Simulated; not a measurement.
# TiS2: the cell at several levels of theory, part 2 of 3

The system is TiS2 as a 1T monolayer, a generated structure that needn't be the ground state.

Plane waves.

## Step 3: Relaxation with r2SCAN

The cell of step 2 is the starting point.

The input, input.yaml:

```yaml
crystal:
  lattice:
    - [3.4163605739, 0.0, 0.0]
    - [-1.708180287, 2.9586550455, 0.0]
    - [0.0, 0.0, 30.1131831856]
  atoms:
    - { symbol: Ti, position: [0.0, 0.0, 0.2988724222] }
    - { symbol: S, position: [0.3333333333, 0.6666666667, 0.3459590551] }
    - { symbol: S, position: [0.6666666667, 0.3333333333, 0.2517857894] }
  periodic: [true, true, false]
kpoints:
  mp_grid: { grid: [12, 12, 1] }
hamiltonian:
  xc: r2scan
scf:
  occupations: { method: fermi_dirac, width: 0.02 }
relax:
  f_tol: 0.005
  cell: {}
```

Output, cut to the lines that bear on the results:

```text
[...]
Pseudopotentials: kind: paw
Pseudopotential: Ti, paw, valence charge 12, recommended cutoff 500 eV (meta_gga), Ti.paw
Pseudopotential: S, paw, valence charge 6, recommended cutoff 500 eV (meta_gga), S.paw
Functional definition: r2SCAN
[...]
Crystal: 3 atoms, lattice volume = 304.379 Å³
Basis set: ecut = 500 eV, 7717 PW (Γ), exchange–correlation on 100×100×900 points (64 copies of the dense FFT grid, shifted against one another)
[...]
  cell:  # Å, volume = 306.0096 Å³
    - [3.4254994312697193, 2.89447343784168e-11, -5.071702525367303e-97]
    - [-1.7127497156599265, 2.9665695281142512, 1.308506950930964e-97]
    - [-4.470403632897619e-96, -1.249190714173922e-96, 30.1131831856]
  atoms:
    - { symbol: Ti, position: [5.681201641083184e-35, 1.4578518070383246e-35, 0.29887242223333327] }
    - { symbol: S, position: [0.33333333333333326, 0.6666666666666666, 0.34540035264627506] }
    - { symbol: S, position: [0.6666666666666664, 0.3333333333333333, 0.2523444918203915] }
```

Wall time 4.9 s (1 × NVIDIA H100 80GB HBM3 with 2 threads of AMD EPYC 7R13 (Zen 3), shared host); peak host memory 1.4 GiB.

Step by step:

```tsv
step	energy change (meV/atom)	largest force (eV/Å)	area (Å²/atom)
1	0.0	0.1739	3.369
2	-0.5	0.0990	3.399
3	-0.9	0.0008	3.387
4	-0.9	0.0009	3.387
```

The table lists every geometry solved, with passes on a fresh basis, whose energies don't compare exactly with the rows above.

```
                       before  after    change
                a (Å)   3.416  3.425   +0.27 %
       area (Å²/atom)   3.369  3.387   +0.54 %
shortest distance (Å)   2.429  2.424   -0.23 %
        thickness (Å)   2.836  2.802  -0.034 Å
```

## Step 4: Relaxation with PBEsol

The cell of step 2 is the starting point.

input.yaml: that of step 3 with these lines changed.

```diff
@@ -13,3 +13,3 @@
 hamiltonian:
-  xc: r2scan
+  xc: pbesol
 scf:
```

Output:

```text
Engine: dft, x86_64-unknown-linux-gnu
Pseudopotentials: kind: paw
Pseudopotential: Ti, paw, valence charge 12, recommended cutoff 420 eV (normal), Ti.paw
Pseudopotential: S, paw, valence charge 6, recommended cutoff 420 eV (normal), S.paw
Functional definition: PBEsol
  exchange = pbesol_x
  correlation = pbesol_c
Crystal: 3 atoms, lattice volume = 304.379 Å³
Basis set: ecut = 420 eV, 5933 PW (Γ), exchange–correlation on 48×48×432 points (8 copies of the dense FFT grid, shifted against one another)
Bands: 16, of which v1, the nominal top of the filled ones, is band 12 counted from 1 (11 counted from 0)
Symmetry: 12 space group operations
Space group: P-3m1 (ITA 164), of the structure as read, at distance tolerance 6.7e-5 Å
k-points: 19 of 144
Non-local potential: Ti, projectors of the file, l = 0: 3, l = 1: 2, l = 2: 3, l = 3: 1
Non-local potential: S, projectors of the file, l = 0: 2, l = 1: 2, l = 2: 2
PAW form: soft (Blöchl's): semilocal exchange-correlation on the pseudo side does not see the compensation charge
PAW frozen core: Ti, regenerated for the run's functional, and the local potential with it (the file was generated under x = pbe(κ = 0.804, μ = 0.2195149727645171), c = pbe(β = 0.06672455060314922))
PAW frozen core: S, regenerated for the run's functional, and the local potential with it (the file was generated under x = pbe(κ = 0.804, μ = 0.2195149727645171), c = pbe(β = 0.06672455060314922))
PAW one-centre angular grid: Ti, 590 points (default); XC on 64 Gauss nodes
PAW one-centre angular grid: S, 110 points (default); XC on 64 Gauss nodes
Initial density: superposition of atomic densities (neutral atoms: chi_scale 0, normalization atom), corrected by the library's trained network
Initial wavefunctions: pseudopotential atomic-orbital guess
Functional: x = pbesol(κ = 0.804, μ = 0.12345679012345678), c = pbesol(β = 0.046)
SCF iter   1: F=—  HF=-4247.658469 eV  |F-HF|=—  |Δ(HF+E_count)|=         —  Δρ=1.99e-3  dr2=1.30e-2  ethr=1.77e-3  ⟨swp⟩=14.2  Hψ=2815  notcnv=0
preconditioner: auto → LDOS  [insulator: Δε(μ)=0.417 eV  Ē_g=6.886 eV  σ=0.020 eV  W_gap=0.67  n_scr=16 (ndim 8)  ℏωp=8.5 eV  f_vac=0.776  D(μ)=0.99/eV (n_scr^D=6)  ε∞_Penn≈2.5  β→1.0]
SCF iter   2: F=—  HF=-4247.657410 eV  |F-HF|=—  |Δ(HF+E_count)|=   1.06e-3  Δρ=8.33e-4  dr2=2.01e-3  ethr=5.41e-5  ⟨swp⟩=3.0  Hψ=978  notcnv=0
SCF iter   3: F=—  HF=-4247.656728 eV  |F-HF|=—  |Δ(HF+E_count)|=   6.83e-4  Δρ=1.63e-4  dr2=1.23e-4  ethr=8.37e-6  ⟨swp⟩=2.4  Hψ=632  notcnv=0
SCF iter   4: F=—  HF=-4247.656719 eV  |F-HF|=—  |Δ(HF+E_count)|=   9.04e-6  Δρ=6.44e-5  dr2=2.84e-5  ethr=5.10e-7  ⟨swp⟩=4.2  Hψ=778  notcnv=0
SCF iter   5: F=—  HF=-4247.656819 eV  |F-HF|=—  |Δ(HF+E_count)|=   1.01e-4  Δρ=1.80e-5  dr2=1.29e-6  ethr=1.18e-7  ⟨swp⟩=2.4  Hψ=454  notcnv=0
SCF iter   6: F=—  HF=-4247.656820 eV  |F-HF|=—  |Δ(HF+E_count)|=   5.27e-7  Δρ=6.39e-6  dr2=2.12e-7  ethr=5.38e-9  ⟨swp⟩=3.3  Hψ=632  notcnv=0
SCF iter   7: F=-4247.656820 eV  HF=-4247.656820 eV  |F-HF|=2.74e-8  |Δ(HF+E_count)|=   1.07e-7  Δρ=1.85e-6  dr2=1.07e-8  ethr=4.17e-10  ⟨swp⟩=6.1  Hψ=1265  notcnv=0
SCF 1 converged in 7 iterations: F = -4247.656820 eV  dr2 = 1.07e-8
relax step   1: F+E_penalty+E_count = -4247.65682010 eV  Δ(F+E_penalty+E_count) = +0.000e0 eV  max|allowed force component| = 2.763e-1 eV/Å  Δτ_max = 0.0000 Å  P = -2.274 N/m  Ω = 304.379 Å³  fix = [c, alpha, beta]  reactions: c -0.000 N/m  (7 SCF iters, dr2 threshold 1.00e-7 eV, accepted)
Crystal: 3 atoms, lattice volume = 296.721 Å³
Basis set: ecut = 420 eV, 5837 PW (Γ), exchange–correlation on 48×48×432 points (8 copies of the dense FFT grid, shifted against one another)
Initial density: handed on by an earlier stage of this run
Initial wavefunctions: those handed on with the density
iter 1 solved again at ethr=8.64e-5 eV; its pass at ethr=3.10e-3 eV (dr2=2.07e-2 eV) is discarded
SCF iter   1: F=—  HF=-4247.684055 eV  |F-HF|=—  |Δ(HF+E_count)|=         —  Δρ=1.52e-3  dr2=2.31e-2  ethr=8.64e-5  ⟨swp⟩=2.0  Hψ=3174  notcnv=0
preconditioner: auto → LDOS  [insulator: Δε(μ)=0.348 eV  Ē_g=6.997 eV  σ=0.020 eV  W_gap=0.51  n_scr=16 (ndim 8)  ℏωp=8.6 eV  f_vac=0.776  D(μ)=0.86/eV (n_scr^D=6)  ε∞_Penn≈2.5  β→1.0]
SCF iter   2: F=—  HF=-4247.685741 eV  |F-HF|=—  |Δ(HF+E_count)|=   1.69e-3  Δρ=1.99e-3  dr2=3.59e-2  ethr=8.64e-5  ⟨swp⟩=3.1  Hψ=548  notcnv=0
SCF iter   3: F=—  HF=-4247.681160 eV  |F-HF|=—  |Δ(HF+E_count)|=   4.58e-3  Δρ=3.51e-4  dr2=1.18e-3  ethr=8.64e-5  ⟨swp⟩=2.6  Hψ=523  notcnv=0
SCF iter   4: F=—  HF=-4247.680974 eV  |F-HF|=—  |Δ(HF+E_count)|=   1.86e-4  Δρ=9.70e-5  dr2=5.00e-5  ethr=4.93e-6  ⟨swp⟩=2.9  Hψ=584  notcnv=0
SCF iter   5: F=—  HF=-4247.681044 eV  |F-HF|=—  |Δ(HF+E_count)|=   6.99e-5  Δρ=2.64e-5  dr2=4.18e-6  ethr=2.08e-7  ⟨swp⟩=3.2  Hψ=609  notcnv=0
SCF iter   6: F=—  HF=-4247.681045 eV  |F-HF|=—  |Δ(HF+E_count)|=   1.04e-6  Δρ=1.07e-5  dr2=9.76e-7  ethr=1.74e-8  ⟨swp⟩=3.5  Hψ=660  notcnv=0
SCF iter   7: F=-4247.681045 eV  HF=-4247.681045 eV  |F-HF|=7.18e-8  |Δ(HF+E_count)|=   1.60e-7  Δρ=3.39e-6  dr2=9.67e-8  ethr=1.25e-9  ⟨swp⟩=6.2  Hψ=1332  notcnv=0
SCF 2 converged in 7 iterations: F = -4247.681045 eV  dr2 = 9.67e-8
relax step   2: F+E_penalty+E_count = -4247.68104512 eV  Δ(F+E_penalty+E_count) = -2.423e-2 eV  max|allowed force component| = 2.391e-2 eV/Å  Δτ_max = 0.0018 Å  P = -0.648 N/m  Ω = 296.721 Å³  energy of the carried Pulay correction = +7.882e-5 eV  fix = [c, alpha, beta]  reactions: c -0.000 N/m  (7 SCF iters, dr2 threshold 3.00e-7 eV, accepted)
Crystal: 3 atoms, lattice volume = 291.326 Å³
Basis set: ecut = 420 eV, 5777 PW (Γ), exchange–correlation on 48×48×432 points (8 copies of the dense FFT grid, shifted against one another)
iter 1 solved again at ethr=9.82e-6 eV; its pass at ethr=3.10e-3 eV (dr2=2.36e-3 eV) is discarded
SCF iter   1: F=—  HF=-4247.682643 eV  |F-HF|=—  |Δ(HF+E_count)|=         —  Δρ=5.81e-4  dr2=2.60e-3  ethr=9.82e-6  ⟨swp⟩=3.4  Hψ=3316  notcnv=0
preconditioner: auto → LDOS  [metal: Δε(μ)=0.049 eV  Ē_g=7.080 eV  σ=0.020 eV  W_gap=0.43  n_scr=16 (ndim 8)  ℏωp=8.7 eV  f_vac=0.775  D(μ)=0.83/eV (n_scr^D=6)  β→1.0]
SCF iter   2: F=—  HF=-4247.682692 eV  |F-HF|=—  |Δ(HF+E_count)|=   4.92e-5  Δρ=4.51e-4  dr2=2.55e-3  ethr=9.82e-6  ⟨swp⟩=2.8  Hψ=600  notcnv=0
SCF iter   3: F=—  HF=-4247.682192 eV  |F-HF|=—  |Δ(HF+E_count)|=   5.00e-4  Δρ=8.00e-5  dr2=3.92e-5  ethr=9.82e-6  ⟨swp⟩=2.7  Hψ=507  notcnv=0
SCF iter   4: F=—  HF=-4247.682303 eV  |F-HF|=—  |Δ(HF+E_count)|=   1.11e-4  Δρ=6.14e-5  dr2=1.31e-5  ethr=1.63e-7  ⟨swp⟩=3.6  Hψ=668  notcnv=0
SCF iter   5: F=—  HF=-4247.682301 eV  |F-HF|=—  |Δ(HF+E_count)|=   2.76e-6  Δρ=1.29e-5  dr2=4.89e-7  ethr=5.44e-8  ⟨swp⟩=2.8  Hψ=523  notcnv=0
SCF iter   6: F=-4247.682301 eV  HF=-4247.682301 eV  |F-HF|=2.10e-7  |Δ(HF+E_count)|=   4.06e-7  Δρ=8.88e-6  dr2=2.41e-7  ethr=1.25e-9  ⟨swp⟩=7.1  Hψ=1457  notcnv=0
SCF 3 converged in 6 iterations: F = -4247.682301 eV  dr2 = 2.41e-7
relax step   3: F+E_penalty+E_count = -4247.68230070 eV  Δ(F+E_penalty+E_count) = -1.256e-3 eV  max|allowed force component| = 7.452e-2 eV/Å  Δτ_max = 0.0164 Å  P = +0.163 N/m  Ω = 291.326 Å³  energy of the carried Pulay correction = +1.356e-4 eV  fix = [c, alpha, beta]  reactions: c +0.000 N/m  (6 SCF iters, dr2 threshold 3.00e-7 eV, accepted)
Crystal: 3 atoms, lattice volume = 293.183 Å³
Basis set: ecut = 420 eV, 5813 PW (Γ), exchange–correlation on 48×48×432 points (8 copies of the dense FFT grid, shifted against one another)
iter 1 solved again at ethr=8.47e-7 eV; its pass at ethr=3.10e-3 eV (dr2=2.03e-4 eV) is discarded
SCF iter   1: F=—  HF=-4247.683386 eV  |F-HF|=—  |Δ(HF+E_count)|=         —  Δρ=2.56e-4  dr2=1.98e-4  ethr=8.47e-7  ⟨swp⟩=4.5  Hψ=3313  notcnv=0
preconditioner: auto → LDOS  [insulator: Δε(μ)=0.306 eV  Ē_g=7.082 eV  σ=0.020 eV  W_gap=0.50  n_scr=16 (ndim 8)  ℏωp=8.7 eV  f_vac=0.776  D(μ)=0.84/eV (n_scr^D=6)  ε∞_Penn≈2.5  β→1.0]
SCF iter   2: F=—  HF=-4247.683370 eV  |F-HF|=—  |Δ(HF+E_count)|=   1.62e-5  Δρ=2.58e-4  dr2=2.64e-4  ethr=8.23e-7  ⟨swp⟩=3.0  Hψ=610  notcnv=0
SCF iter   3: F=—  HF=-4247.683331 eV  |F-HF|=—  |Δ(HF+E_count)|=   3.91e-5  Δρ=1.09e-4  dr2=5.45e-5  ethr=8.23e-7  ⟨swp⟩=2.5  Hψ=536  notcnv=0
SCF iter   4: F=—  HF=-4247.683324 eV  |F-HF|=—  |Δ(HF+E_count)|=   6.56e-6  Δρ=3.54e-5  dr2=4.68e-6  ethr=2.27e-7  ⟨swp⟩=2.3  Hψ=393  notcnv=0
SCF iter   5: F=-4247.683324 eV  HF=-4247.683324 eV  |F-HF|=4.85e-8  |Δ(HF+E_count)|=   4.36e-7  Δρ=2.82e-6  dr2=1.93e-8  ethr=1.25e-9  ⟨swp⟩=5.5  Hψ=1751  notcnv=0
SCF 4 converged in 5 iterations: F = -4247.683324 eV  dr2 = 1.93e-8
relax step   4: F+E_penalty+E_count = -4247.68332373 eV  Δ(F+E_penalty+E_count) = -1.023e-3 eV  max|allowed force component| = 1.353e-2 eV/Å  Δτ_max = 0.0111 Å  P = +0.030 N/m  Ω = 293.183 Å³  energy of the carried Pulay correction = +1.159e-4 eV  fix = [c, alpha, beta]  reactions: c +0.000 N/m  (5 SCF iters, dr2 threshold 3.00e-7 eV, accepted)
Crystal: 3 atoms, lattice volume = 293.179 Å³
iter 1 solved again at ethr=5.35e-8 eV; its pass at ethr=3.10e-3 eV (dr2=1.29e-5 eV) is discarded
SCF iter   1: F=—  HF=-4247.683210 eV  |F-HF|=—  |Δ(HF+E_count)|=         —  Δρ=4.20e-5  dr2=1.33e-5  ethr=5.35e-8  ⟨swp⟩=3.1  Hψ=2794  notcnv=0
preconditioner: auto → LDOS  [insulator: Δε(μ)=0.307 eV  Ē_g=7.083 eV  σ=0.020 eV  W_gap=0.50  n_scr=16 (ndim 8)  ℏωp=8.7 eV  f_vac=0.776  D(μ)=0.84/eV (n_scr^D=6)  ε∞_Penn≈2.5  β→1.0]
SCF iter   2: F=—  HF=-4247.683207 eV  |F-HF|=—  |Δ(HF+E_count)|=   3.34e-6  Δρ=5.87e-5  dr2=2.49e-5  ethr=5.35e-8  ⟨swp⟩=3.2  Hψ=570  notcnv=0
SCF iter   3: F=—  HF=-4247.683198 eV  |F-HF|=—  |Δ(HF+E_count)|=   8.95e-6  Δρ=6.74e-6  dr2=2.07e-7  ethr=5.35e-8  ⟨swp⟩=2.4  Hψ=444  notcnv=0
SCF iter   4: F=—  HF=-4247.683338 eV  |F-HF|=—  |Δ(HF+E_count)|=   1.40e-4  Δρ=1.98e-6  dr2=2.76e-8  ethr=8.63e-10  ⟨swp⟩=3.1  Hψ=586  notcnv=0
SCF iter   5: F=-4247.683338 eV  HF=-4247.683338 eV  |F-HF|=2.86e-9  |Δ(HF+E_count)|=   4.14e-9  Δρ=4.92e-7  dr2=1.14e-9  ethr=4.77e-11  ⟨swp⟩=6.9  Hψ=1392  notcnv=0
SCF 5 converged in 5 iterations: F = -4247.683338 eV  dr2 = 1.14e-9
relax step   5: F+E_penalty+E_count = -4247.68333789 eV  Δ(F+E_penalty+E_count) = -1.415e-5 eV  max|allowed force component| = 3.677e-4 eV/Å  Δτ_max = 0.0010 Å  P = +0.001 N/m  Ω = 293.179 Å³  energy of the carried Pulay correction = +1.160e-4 eV  fix = [c, alpha, beta]  reactions: c +0.000 N/m  (5 SCF iters, dr2 threshold 1.14e-8 eV, accepted)
Initial wavefunctions: pseudopotential atomic-orbital guess (no wavefunctions were taken with the density)
iter 1 solved again at ethr=3.66e-7 eV; its pass at ethr=3.10e-3 eV (dr2=8.78e-5 eV) is discarded
SCF iter   1: F=—  HF=-4247.683106 eV  |F-HF|=—  |Δ(HF+E_count)|=         —  Δρ=8.39e-6  dr2=2.59e-8  ethr=3.66e-7  ⟨swp⟩=5.6  Hψ=4072  notcnv=0
eigensolver tolerance schedule: the retry pair's looser diagonalisation over-reported the residual by 3383.32 of it (diagonalisation noise at 0.67 of the residual, at the tolerance the schedule requests for it); recorded, not acted on — ethr = c·dr2/N_el stays at c = 1.0e-1
preconditioner: auto → LDOS  [insulator: Δε(μ)=0.307 eV  Ē_g=7.082 eV  σ=0.020 eV  W_gap=0.50  n_scr=16 (ndim 8)  ℏωp=8.7 eV  f_vac=0.776  D(μ)=0.84/eV (n_scr^D=6)  ε∞_Penn≈2.5  β→1.0]
SCF iter   2: F=—  HF=-4247.683231 eV  |F-HF|=—  |Δ(HF+E_count)|=   1.24e-4  Δρ=2.91e-6  dr2=4.47e-8  ethr=1.08e-10  ⟨swp⟩=5.2  Hψ=1059  notcnv=0
SCF iter   3: F=—  HF=-4247.683231 eV  |F-HF|=—  |Δ(HF+E_count)|=   1.12e-8  Δρ=2.22e-6  dr2=2.46e-8  ethr=1.08e-10  ⟨swp⟩=2.7  Hψ=533  notcnv=0
SCF iter   4: F=—  HF=-4247.683231 eV  |F-HF|=—  |Δ(HF+E_count)|=   6.07e-9  Δρ=5.37e-7  dr2=1.57e-9  ethr=1.03e-10  ⟨swp⟩=2.2  Hψ=383  notcnv=0
SCF iter   5: F=—  HF=-4247.683231 eV  |F-HF|=—  |Δ(HF+E_count)|=   1.34e-9  Δρ=6.87e-8  dr2=1.87e-11  ethr=6.54e-12  ⟨swp⟩=2.9  Hψ=569  notcnv=0
SCF iter   6: F=-4247.683231 eV  HF=-4247.683231 eV  |F-HF|=2.36e-11  |Δ(HF+E_count)|=  2.33e-10  Δρ=3.62e-8  dr2=4.16e-12  ethr=1.00e-12  ⟨swp⟩=11.2  Hψ=2709  notcnv=0
SCF 6 converged in 6 iterations: F = -4247.683231 eV  dr2 = 4.16e-12
relax step   6: F+E_penalty+E_count = -4247.68323082 eV  Δ(F+E_penalty+E_count) = +1.071e-4 eV  max|allowed force component| = 3.972e-4 eV/Å  Δτ_max = 0.0000 Å  P = +0.001 N/m  Ω = 293.179 Å³  fix = [c, alpha, beta]  reactions: c +0.000 N/m  stress off target by 1.28e-3 N/m on what of the cell is left free  SCF on the basis re-selected at this cell (its energy is not comparable with the rows above)  (6 SCF iters)
basis re-selected at this cell: Δ(F+E_penalty+E_count) = +1.071e-4 eV, ΔP = +0.000 N/m vs the last step (what re-selecting the basis moved, of the pressure what is left beyond the Pulay correction that the steps carried, after the strain that the cell walked since its last selection, with what the two solves' SCF thresholds leave and, on support functions, any second-order correction that the steps lacked; it is no measure of the basis error at this ecutwfc). This SCF's stress stands 1.28e-3 N/m from its target on what of the cell is left free (relax.cell.stress_2d_tol is 5.00e-2 N/m) and its largest allowed force component is 3.97e-4 eV/Å (relax.f_tol is 5.00e-3 eV/Å): within both
SCF converged after 6 iterations
Free energy (F): -4247.683231 eV
Harris-Foulkes:  -4247.683231 eV  (|F-HF|=2.36e-11)
Internal energy: -4247.682169 eV  (E = F + TS)
E sigma→0 (E₀):  -4247.682700 eV
Entropy (-TS):   -0.001061 eV (-0.354 meV/atom)
Fermi energy:    -5.751481 eV
--- Per-component energies (eV) ---
  E_band       = -538.824120
  E_kinetic    = 485.875002
  E_local      = -34545.424191  (includes V_loc(G=0)·N_el)
  E_nonlocal   = 64.373034
  E_hartree    = 16966.010330
  E_xc         = -289.782271
  E_vxc        = -297.279156  (∫ρ·V_xc dr)
  E_paw        = -2189.571798  (= ΣΔE_a)
  E_vpaw       = -178.389466  (= ΣTr[D̂ρ^β])
  E_aug_tail   = 0.000126  (compensation charges beyond the density's cutoff)
  E_ewald      = 15260.574316
  E_core_change = 0.263283  (= ΣΔE_core)
  E_smearing   = -0.001061  (= −TS)
  E_closure    = -0.000000  (closes the sum)
  Σ components = -4247.683231   (vs F -4247.683231, Δ=0.00e0)
--- Forces (eV/Å), atoms counted from 1 ---
  atom   1  Ti     0.00000000     0.00000000     0.00000000
  atom   2  S     -0.00000000    -0.00000000     0.00039717
  atom   3  S      0.00000000     0.00000000    -0.00039717
  max |Σ_I F_I| component: 1.85e-17 eV/Å
--- 2D stress c σ (N/m, compression-positive) ---
        0.001279      -0.000000      -0.000000
       -0.000000       0.001279      -0.000000
       -0.000000      -0.000000       0.000000
  P = ½ c Tr σ = 0.0013 N/m
--- Band table (eV; the first three rows and the last of 19) ---
  k-point 0: bands = ["-63.0421", "-39.3998", "-39.3335", "-39.3335", "-19.4585", "-18.1849", "-10.5334", "-8.4978", "-8.4978", "-7.2681", "-5.6039", "-5.6039", "-5.2634", "-5.2634", "-4.6759", "-1.9351"]
  k-point 1: bands = ["-63.0411", "-39.3976", "-39.3444", "-39.3359", "-19.3711", "-18.1550", "-10.4342", "-8.7930", "-8.4670", "-7.0319", "-6.3752", "-6.0581", "-5.0840", "-4.8259", "-4.4807", "-2.2563"]
  k-point 2: bands = ["-63.0382", "-39.3917", "-39.3740", "-39.3426", "-19.1208", "-18.0717", "-10.1522", "-9.3034", "-8.3972", "-7.5644", "-6.7604", "-6.5670", "-5.1787", "-4.3835", "-4.1688", "-2.7007"]
  k-point 18: bands = ["-63.0244", "-39.4443", "-39.4443", "-39.3630", "-17.5988", "-17.5988", "-10.0860", "-10.0860", "-9.9162", "-8.5082", "-8.2153", "-8.2153", "-4.4986", "-4.0357", "-4.0357", "-2.3489"]
  the weakly bound empty levels are not read free of the cell's end (no_gap_told)
--- Relaxed structure (5 steps of the walk, 5 accepted, 1 SCFs on fresh bases) ---
  F+E_penalty+E_count = -4247.68323082 eV   max|allowed force component| = 3.972e-4 eV/Å   (the final SCF, on the basis selected at the relaxed cell)
  cell:  # Å, volume = 293.1793 Å³
    - [3.3529186994113593, 2.8331443297610973e-11, 3.956857402571525e-96]
    - [-1.6764593497302156, 2.903712770499952, -1.2979284668508412e-96]
    - [3.487734073292205e-95, 6.926129576840677e-96, 30.1131831856]
  atoms:
    - { symbol: Ti, position: [8.70607540269425e-35, -7.956028466705129e-35, 0.2988724222333333] }
    - { symbol: S, position: [0.33333333333333337, 0.6666666666666666, 0.3461119465778829] }
    - { symbol: S, position: [0.6666666666666667, 0.3333333333333333, 0.2516328978887838] }
```

It took 6.8 s on 1 × NVIDIA H100 80GB HBM3 with 2 threads of AMD EPYC 7R13 (Zen 3), shared host; peak host memory 1.3 GiB.

The path of the relaxation:

```tsv
step	energy change (meV/atom)	largest force (eV/Å)	area (Å²/atom)
1	0.0	0.2763	3.369
2	-8.1	0.0239	3.285
3	-8.5	0.0745	3.225
4	-8.8	0.0135	3.245
5	-8.8	0.0004	3.245
6	-8.8	0.0004	3.245
```

The table lists every geometry solved, with passes on a fresh basis, whose energies don't compare exactly with the rows above.

|  | before | after | change |
| --- | --- | --- | --- |
| a (Å) | 3.416 | 3.353 | -1.86 % |
| area (Å²/atom) | 3.369 | 3.245 | -3.68 % |
| shortest distance (Å) | 2.429 | 2.402 | -1.11 % |
| thickness (Å) | 2.836 | 2.845 | +0.009 Å |

## Step 5: Relaxing with LDA

Start: the result of step 2.

input.yaml: that of step 4 with these lines changed.

```diff
@@ -13,3 +13,3 @@
 hamiltonian:
-  xc: pbesol
+  xc: lda
 scf:
```

Output, cut to the lines that bear on the results:

```text
[...]
Pseudopotentials: kind: paw
Pseudopotential: Ti, paw, valence charge 12, recommended cutoff 420 eV (normal), Ti.paw
Pseudopotential: S, paw, valence charge 6, recommended cutoff 420 eV (normal), S.paw
Functional definition: SPW92
[...]
Crystal: 3 atoms, lattice volume = 304.379 Å³
Basis set: ecut = 420 eV, 5933 PW (Γ)
Bands: 16, of which v1, the nominal top of the filled ones, is band 12 counted from 1 (11 counted from 0)
[...]
  cell:  # Å, volume = 287.3937 Å³
    - [3.3196702826436213, 2.8050501831943394e-11, -4.653928048163466e-96]
    - [-1.659835141346103, 2.8749187969436187, 8.182506908329175e-97]
    - [-4.102160319868261e-95, -1.5355680294301338e-95, 30.1131831856]
  atoms:
    - { symbol: Ti, position: [-1.035378781659452e-34, -1.4465506301935571e-35, 0.29887242223333343] }
    - { symbol: S, position: [0.33333333333333326, 0.6666666666666666, 0.3458793916847386] }
    - { symbol: S, position: [0.6666666666666666, 0.3333333333333333, 0.25186545278192835] }
```

Run time: 12 s. Hardware: 1 × NVIDIA H100 80GB HBM3 with 2 threads of AMD EPYC 7R13 (Zen 3), shared host; peak host memory 1.3 GiB.

Ionic steps:

```tsv
step	energy change (meV/atom)	largest force (eV/Å)	area (Å²/atom)
1	0.0	0.5251	3.369
2	-22.8	0.0289	3.237
3	-24.1	0.0733	3.158
4	-24.5	0.0135	3.182
5	-24.5	0.0001	3.181
6	-24.4	0.0001	3.181
```

The table lists every geometry solved, with passes on a fresh basis, whose energies don't compare exactly with the rows above.

|  | before | after | change |
| --- | --- | --- | --- |
| a (Å) | 3.416 | 3.320 | -2.83 % |
| area (Å²/atom) | 3.369 | 3.181 | -5.58 % |
| shortest distance (Å) | 2.429 | 2.383 | -1.92 % |
| thickness (Å) | 2.836 | 2.831 | -0.005 Å |

[end of part 2 of 3]
